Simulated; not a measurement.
A relaxation computed with an electronic-structure code, from input to last step.

```yaml
crystal:
  lattice:
    - [4.9501035758, 0.0, 0.0]
    - [0.0, 2.9860605791, 0.0]
    - [0.0, 0.0, 5.5674548962]
  atoms:
    - { symbol: Ta, position: [0.995, 0.75, 0.2] }
    - { symbol: Ta, position: [0.005, 0.25, 0.8] }
    - { symbol: Ta, position: [0.505, 0.25, 0.7] }
    - { symbol: Ta, position: [0.495, 0.75, 0.3] }
    - { symbol: O, position: [0.81, 0.75, 0.57] }
    - { symbol: O, position: [0.19, 0.25, 0.43] }
    - { symbol: O, position: [0.69, 0.25, 0.07] }
    - { symbol: O, position: [0.31, 0.75, 0.93] }
basis:
  ecutwfc: 420
kpoints:
  mp_grid: { grid: [4, 6, 4] }
hamiltonian:
  xc: pbe
scf:
  occupations: { method: gaussian, width: 0.1 }
  lower_state_search: "off"
output:
  forces: true
  stress: true
  eigenvalues: true
relax:
  adjacent_minimum: "off"
  f_tol: 0.04
  max_steps: 70
  cell: { stress_tol: 0.4 }
```

```bash
dft run input.yaml --threads 1 --pin off --max-ram 2560MiB --backend cpu --events-out ev --progress --plain --runs-dir out
```

Computed with DFT PBE, scalar-relativistic, plane waves, PAW.

Of 19 frames 10 are shown, positions in Å and forces in eV/Å; the SCF threshold varies from step to step. Steps run on the plane waves of an earlier cell, with a Pulay correction in the pressure. The basis is chosen afresh for the last frame, the zero of the energies, and at times for earlier ones too; energy and pressure step there, also at an unchanged geometry. Here that happened at step 15 (-73 meV/atom, 5.8 GPa); the frames before carry an error of that size. The mark taken_back stands on steps that the optimiser undid.

```xyz
8
Lattice="4.9501 0.0000 0.0000 0.0000 2.9861 0.0000 0.0000 0.0000 5.5675" Properties=species:S:1:pos:R:3:forces:R:3 pbc="T T T" step=1 free_energy_over_end_meV_per_atom=640.23 pressure_GPa=44.53
Ta    4.9254    2.2395    1.1135   -1.0022    0.0000    0.6367
Ta    0.0248    0.7465    4.4540    1.0022    0.0000   -0.6367
Ta    2.4998    0.7465    3.8972    1.0022    0.0000    0.6367
Ta    2.4503    2.2395    1.6702   -1.0022    0.0000   -0.6367
O     4.0096    2.2395    3.1734   -0.1588    0.0000    0.1045
O     0.9405    0.7465    2.3940    0.1588    0.0000   -0.1045
O     3.4156    0.7465    0.3897    0.1588    0.0000    0.1045
O     1.5345    2.2395    5.1777   -0.1588    0.0000   -0.1045
8
Lattice="5.4387 0.0000 0.0000 0.0000 2.9703 0.0000 0.0000 0.0000 5.6969" Properties=species:S:1:pos:R:3:forces:R:3 pbc="T T T" step=3 free_energy_over_end_meV_per_atom=345.03 pressure_GPa=3.96
Ta    5.3720    2.2278    1.1660   -0.3779    0.0000    0.6152
Ta    0.0667    0.7426    4.5309    0.3779    0.0000   -0.6152
Ta    2.7860    0.7426    4.0145    0.3779    0.0000    0.6152
Ta    2.6527    2.2278    1.6824   -0.3779    0.0000   -0.6152
O     4.3698    2.2278    3.2371   -0.0171    0.0000    0.0789
O     1.0690    0.7426    2.4598    0.0171    0.0000   -0.0789
O     3.7883    0.7426    0.3886    0.0171    0.0000    0.0789
O     1.6504    2.2278    5.3083   -0.0171    0.0000   -0.0789
8
Lattice="5.8528 0.0000 0.0000 0.0000 2.7104 0.0000 0.0000 0.0000 5.7972" Properties=species:S:1:pos:R:3:forces:R:3 pbc="T T T" step=5 free_energy_over_end_meV_per_atom=234.96 pressure_GPa=-3.38
Ta    5.7506    2.0328    1.2978    0.1255    0.0000    0.1764
Ta    0.1023    0.6776    4.4994   -0.1255    0.0000   -0.1764
Ta    3.0287    0.6776    4.1964   -0.1255    0.0000    0.1764
Ta    2.8242    2.0328    1.6008    0.1255    0.0000   -0.1764
O     4.6195    2.0328    3.2528    0.5291    0.0000    0.4680
O     1.2334    0.6776    2.5444   -0.5291    0.0000   -0.4680
O     4.1598    0.6776    0.3542   -0.5291    0.0000    0.4680
O     1.6931    2.0328    5.4430    0.5291    0.0000   -0.4680
8
Lattice="5.9065 0.0000 0.0000 0.0000 2.7542 0.0000 0.0000 0.0000 5.6133" Properties=species:S:1:pos:R:3:forces:R:3 pbc="T T T" step=7 free_energy_over_end_meV_per_atom=209.81 pressure_GPa=-0.79
Ta    5.8048    2.0657    1.2716   -0.0405    0.0000    0.1750
Ta    0.1017    0.6886    4.3417    0.0405    0.0000   -0.1750
Ta    3.0550    0.6886    4.0783    0.0405    0.0000    0.1750
Ta    2.8515    2.0657    1.5351   -0.0405    0.0000   -0.1750
O     4.6678    2.0657    3.2250    0.1219    0.0000    0.0490
O     1.2387    0.6886    2.3883   -0.1219    0.0000   -0.0490
O     4.1920    0.6886    0.4184   -0.1219    0.0000    0.0490
O     1.7145    2.0657    5.1950    0.1219    0.0000   -0.0490
8
Lattice="6.3413 0.0000 0.0000 0.0000 2.7479 0.0000 0.0000 0.0000 5.1973" Properties=species:S:1:pos:R:3:forces:R:3 pbc="T T T" step=9 free_energy_over_end_meV_per_atom=136.92 pressure_GPa=-3.82
Ta    6.2345    2.0609    1.2813   -0.4180    0.0000    0.5426
Ta    0.1068    0.6870    3.9160    0.4180    0.0000   -0.5426
Ta    3.2775    0.6870    3.8800    0.4180    0.0000    0.5426
Ta    3.0639    2.0609    1.3173   -0.4180    0.0000   -0.5426
O     4.9088    2.0609    3.1282   -0.5370    0.0000   -0.0802
O     1.4326    0.6870    2.0692    0.5370    0.0000    0.0802
O     4.6032    0.6870    0.5295    0.5370    0.0000   -0.0802
O     1.7381    2.0609    4.6678   -0.5370    0.0000    0.0802
8
Lattice="6.3247 0.0000 0.0000 0.0000 2.7619 0.0000 0.0000 0.0000 5.1054" Properties=species:S:1:pos:R:3:forces:R:3 pbc="T T T" step=11 free_energy_over_end_meV_per_atom=114.21 pressure_GPa=-0.60
Ta    6.2163    2.0714    1.2916   -0.1825    0.0000    0.0522
Ta    0.1084    0.6905    3.8138    0.1825    0.0000   -0.0522
Ta    3.2708    0.6905    3.8443    0.1825    0.0000    0.0522
Ta    3.0539    2.0714    1.2611   -0.1825    0.0000   -0.0522
O     4.8576    2.0714    3.0807   -0.3244    0.0000   -0.1429
O     1.4672    0.6905    2.0247    0.3244    0.0000    0.1429
O     4.6295    0.6905    0.5280    0.3244    0.0000   -0.1429
O     1.6952    2.0714    4.5774   -0.3244    0.0000    0.1429
8
Lattice="6.2457 0.0000 0.0000 0.0000 2.8122 0.0000 0.0000 0.0000 4.8924" Properties=species:S:1:pos:R:3:forces:R:3 pbc="T T T" step=13 free_energy_over_end_meV_per_atom=120.51 pressure_GPa=7.66 taken_back
Ta    6.2876    2.1092    1.2065   -0.3935    0.0000    0.7377
Ta   -0.0419    0.7031    3.6860    0.3935    0.0000   -0.7377
Ta    3.0810    0.7031    3.6527    0.3935    0.0000    0.7377
Ta    3.1647    2.1092    1.2397   -0.3935    0.0000   -0.7377
O     4.6277    2.1092    2.7711    0.7135    0.0000    0.8615
O     1.6180    0.7031    2.1214   -0.7135    0.0000   -0.8615
O     4.7408    0.7031    0.3249   -0.7135    0.0000    0.8615
O     1.5049    2.1092    4.5676    0.7135    0.0000   -0.8615
8
Lattice="6.2962 0.0000 0.0000 0.0000 2.7906 0.0000 0.0000 0.0000 4.9752" Properties=species:S:1:pos:R:3:forces:R:3 pbc="T T T" step=15 free_energy_over_end_meV_per_atom=12.74 pressure_GPa=5.82
Ta    6.2938    2.0930    1.2437    0.0079    0.0000    0.0049
Ta    0.0024    0.6977    3.7315   -0.0079    0.0000   -0.0049
Ta    3.1505    0.6977    3.7313   -0.0079    0.0000    0.0049
Ta    3.1457    2.0930    1.2439    0.0079    0.0000   -0.0049
O     4.7238    2.0930    2.8888   -0.0069    0.0000    0.0012
O     1.5724    0.6977    2.0864    0.0069    0.0000   -0.0012
O     4.7205    0.6977    0.4012    0.0069    0.0000    0.0012
O     1.5757    2.0930    4.5740   -0.0069    0.0000   -0.0012
8
Lattice="6.4559 0.0000 0.0000 0.0000 2.7944 0.0000 0.0000 0.0000 4.9737" Properties=species:S:1:pos:R:3:forces:R:3 pbc="T T T" step=17 free_energy_over_end_meV_per_atom=1.61 pressure_GPa=-0.78
Ta    6.4540    2.0958    1.2403   -0.0148    0.0000    0.0999
Ta    0.0019    0.6986    3.7335    0.0148    0.0000   -0.0999
Ta    3.2298    0.6986    3.7272    0.0148    0.0000    0.0999
Ta    3.2261    2.0958    1.2466   -0.0148    0.0000   -0.0999
O     4.8496    2.0958    2.8946   -0.0568    0.0000   -0.0042
O     1.6063    0.6986    2.0791    0.0568    0.0000    0.0042
O     4.8342    0.6986    0.4077    0.0568    0.0000   -0.0042
O     1.6217    2.0958    4.5660   -0.0568    0.0000    0.0042
8
Lattice="6.4581 0.0000 0.0000 0.0000 2.7945 0.0000 0.0000 0.0000 4.9559" Properties=species:S:1:pos:R:3:forces:R:3 pbc="T T T" step=19 free_energy_over_end_meV_per_atom=0.00 pressure_GPa=0.10
Ta    6.4569    2.0959    1.2392   -0.0007    0.0000   -0.0041
Ta    0.0012    0.6986    3.7167    0.0007    0.0000    0.0041
Ta    3.2303    0.6986    3.7172    0.0007    0.0000   -0.0041
Ta    3.2278    2.0959    1.2387   -0.0007    0.0000    0.0041
O     4.8445    2.0959    2.8841   -0.0030    0.0000   -0.0036
O     1.6136    0.6986    2.0718    0.0030    0.0000    0.0036
O     4.8427    0.6986    0.4062    0.0030    0.0000   -0.0036
O     1.6154    2.0959    4.5497   -0.0030    0.0000    0.0036
```

The start puts this composition into another compound's structure type, which needn't suit it. At the end the space group is Cmcm (tolerance 0.05 Å).

It took 79 s on 1 thread of Intel(R) Xeon(R) 6975P-C (Granite Rapids) (shared host), peak memory 0.45 GiB.

The k mesh is coarse. Spin–orbit coupling is left out, which can shift energies with elements as heavy as these.